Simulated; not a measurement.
The calculation used DFT PBE, scalar-relativistic, plane waves, PAW, and for the lanthanide a 4f-in-core norm-conserving potential. All cells share a 770 eV cutoff and Γ-centred k meshes spaced about 0.3 Å⁻¹ or finer (0.25 for metals, 2π included). No spin polarisation.

Relaxed structures of Cs4ErTe, with energies over the first row. Coordination counts Cs or Er atoms around Te (for each partner element, those within 1.25 times its shortest distance or 1.15 times the sum of covalent radii, where it is the nearest in units of that sum or under 1.3; a plus sign parts groups by distance over the sum of covalent radii).

```csv
#,form,sites,V (Å³/atom),coordination,ΔE (meV/atom)
1,I422,Cs 8j; Er 2b; Te 2a,66.9,Te 2+8,0
2,R-3m,"Cs 6c, 6c; Er 3a; Te 3b",69.5,Te 8,124
3,P4/mmm,Cs 4k; Er 1a; Te 1c,75.6,Te 8,125
4,P-3m1,"Cs 2d, 2d; Er 1a; Te 1b",78.0,Te 6,137
```

A further structure, relaxed alike:

```cif
data_structure
_symmetry_space_group_name_H-M 'P6mm'
_symmetry_Int_Tables_number 183
_cell_length_a 7.2716
_cell_length_b 7.2716
_cell_length_c 10.1752
_cell_angle_alpha 90.000
_cell_angle_beta 90.000
_cell_angle_gamma 120.000
_cell_volume 465.95
loop_
_atom_site_label
_atom_site_type_symbol
_atom_site_symmetry_multiplicity
_atom_site_Wyckoff_symbol
_atom_site_fract_x
_atom_site_fract_y
_atom_site_fract_z
_atom_site_occupancy
Cs1 Cs 2 b 0.33333 0.66667 0.34349 1
Cs2 Cs 2 b 0.33333 0.66667 0.88169 1
Er1 Er 1 a 0.00000 0.00000 0.10157 1
Te1 Te 1 a 0.00000 0.00000 0.82281 1
```

Q: Place it among the others.

A: It falls between rows 1 and 2, 70 meV/atom above row 1, with space group P6mm (No. 183) and 77.7 Å³/atom. Counting Cs or Er atoms around Te, this cell has Te 1+6 and row 1 has Te 2+8. Cs on its first site has 3 Cs at 4.20 Å, 1 Cs at 4.70 Å, 3 Er at 4.87 Å and 1 Cs at 5.48 Å; Cs on its second site is surrounded by 3 Cs at 4.20 Å, 3 Te at 4.24 Å, 1 Cs at 4.70 Å, 3 Er at 4.76 Å and 1 Cs at 5.48 Å; Er is surrounded by 1 Te at 2.84 Å and 12 Cs at 4.76–4.87 Å; Te is surrounded by 1 Er at 2.84 Å and 6 Cs at 4.24 Å.

The k mesh leaves some 4 meV/atom of noise in the energy of each metallic cell. Spin–orbit coupling, which can matter for Te, is left out. Cells relaxed within their symmetry can be saddle points.

The lanthanide is trivalent by construction, without f bands, f moments or other valences.

Cost: 5 of the runs behind this (PBE cell relaxation; inputs of 6 atoms) took 4.6 to 14 min of wall time each (median 10 min), on one thread of Arm Neoverse V2. Launch command: `dft run input.yaml --threads 1 --pin off --max-ram 2816MiB --backend cpu --events-out ev --progress --plain --runs-dir out`. The hosts were shared, and the program was a development build.
